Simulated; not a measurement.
# Calculated with an electronic-structure code: YCrO3, relaxation

Run with:

```bash
dft run input.yaml --threads 2 --pin off --max-ram 4096MiB --backend cpu --events-out ev --progress --plain --runs-dir out
```

input.yaml:

```yaml
crystal:
  lattice:
    - [3.90352717, 0.0, 0.0]
    - [0.0, 3.90352717, 0.0]
    - [0.0, 0.0, 3.90352717]
  atoms:
    - { symbol: Cr, position: [0.0, 0.0, 0.0], spin: 3.0 }
    - { symbol: O, position: [0.5, 0.0, 0.0] }
    - { symbol: O, position: [0.0, 0.5, 0.0] }
    - { symbol: O, position: [0.0, 0.0, 0.5] }
    - { symbol: "Y", position: [0.5, 0.5, 0.5] }
kpoints:
  mp_grid: { grid: [6, 6, 6], shift: [0, 0, 0] }
magnetization:
  spin_polarized: true
scf:
  occupations: { method: fermi_dirac }
  lower_state_search: "off"
hamiltonian:
  pseudopotentials: { kind: paw }
  xc: r2scan
  hubbard:
    projectors: all-electron-ortho-atomic
    sites: [{ species: Cr, l: d, u_eff: 4.12 }]
basis:
  ecutwfc: 500
  fft_grid_basis: typed
relax:
  max_steps: 80
  cell: { p_target: 0.0 }
output:
  forces: true
  stress: true
  eigenvalues: true
  bader: true
  populations: true
  elf: true
  write_potential: true
  volumetric_format: npy
  dos:
    e_range: [-12, 8]
    de: 0.05
    projected: { site_lists: { Cr: [Cr], O: [O], "Y": ["Y"] } }
  write_density: true
checkpoint:
  read: saved_state
```

Origin of the cell: a known structure type with other elements, at an estimated volume, so it need not be a known compound.

The smearing width isn't typed, so it takes its default of 0.1 eV.

The saved state is a converged single point of the same cell, with its larger moments on Cr1 up.

Steps («new basis» is an SCF on plane waves selected anew at the same cell):

```
step  ΔF (meV/atom)  max force component (eV/Å)  P (GPa)  volume (Å³)  SCF iterations   step was
   1            0.0                       0.000   -12.28        59.48               8   accepted
   2          -32.3                       0.000    -1.62        55.96               8   accepted
   3          -32.8                       0.000     0.20        55.46               6   accepted
   4          -32.8                       0.000     0.00        55.51               4   accepted
   5          -32.2                       0.000     0.02        55.51               9  new basis
```

Step 1, with forces in eV/Å:

```xyz
5
Lattice="3.904 0.000 0.000 0.000 3.904 0.000 0.000 0.000 3.904" Properties=species:S:1:pos:R:3:forces:R:3 pbc="T T T" step=1
Cr    0.000    0.000    0.000    0.000    0.000    0.000
O     1.952    0.000    0.000    0.000    0.000    0.000
O     0.000    1.952    0.000    0.000    0.000    0.000
O     0.000    0.000    1.952    0.000    0.000    0.000
Y     1.952    1.952    1.952    0.000    0.000    0.000
```

Step 2, with forces in eV/Å:

```xyz
5
Lattice="3.825 0.000 0.000 0.000 3.825 0.000 0.000 0.000 3.825" Properties=species:S:1:pos:R:3:forces:R:3 pbc="T T T" step=2
Cr    0.000    0.000    0.000    0.000    0.000    0.000
O     1.912    0.000    0.000    0.000    0.000    0.000
O     0.000    1.912    0.000    0.000    0.000    0.000
O     0.000    0.000    1.912    0.000    0.000    0.000
Y     1.912    1.912    1.912    0.000    0.000    0.000
```

Step 3, with forces in eV/Å:

```xyz
5
Lattice="3.814 0.000 0.000 0.000 3.814 0.000 0.000 0.000 3.814" Properties=species:S:1:pos:R:3:forces:R:3 pbc="T T T" step=3
Cr    0.000    0.000    0.000    0.000    0.000    0.000
O     1.907    0.000    0.000    0.000    0.000    0.000
O     0.000    1.907    0.000    0.000    0.000    0.000
O     0.000    0.000    1.907    0.000    0.000    0.000
Y     1.907    1.907    1.907    0.000    0.000    0.000
```

Step 5, with forces in eV/Å:

```xyz
5
Lattice="3.815 0.000 0.000 0.000 3.815 0.000 0.000 0.000 3.815" Properties=species:S:1:pos:R:3:forces:R:3 pbc="T T T" step=5
Cr    0.000    0.000    0.000    0.000    0.000    0.000
O     1.907    0.000    0.000    0.000    0.000    0.000
O     0.000    1.907    0.000    0.000    0.000    0.000
O     0.000    0.000    1.907    0.000    0.000    0.000
Y     1.907    1.907    1.907    0.000    0.000    0.000
```

```yaml
Free_energy_lowered_by: 32.2 meV/atom
Volume_change: -6.67 %
Final_pressure: 0.02 GPa
Relaxation_steps_listed: 5
Gap_on_the_mesh: 2.52 eV
Site_moments_at_the_end_small_spheres_which_read_low: Cr1 +2.4 μB
Total_moment: 3.00 μB
```

Caveats: the magnetic state was chosen at the start cell and may not be the lowest after relaxing; the relaxation held the start's symmetry, so the end may be a saddle point.

The run took 44 s on 2 threads of Intel(R) Xeon(R) Platinum 8488C (Sapphire Rapids), on a shared host, peak memory 0.63 GiB, from a saved density.
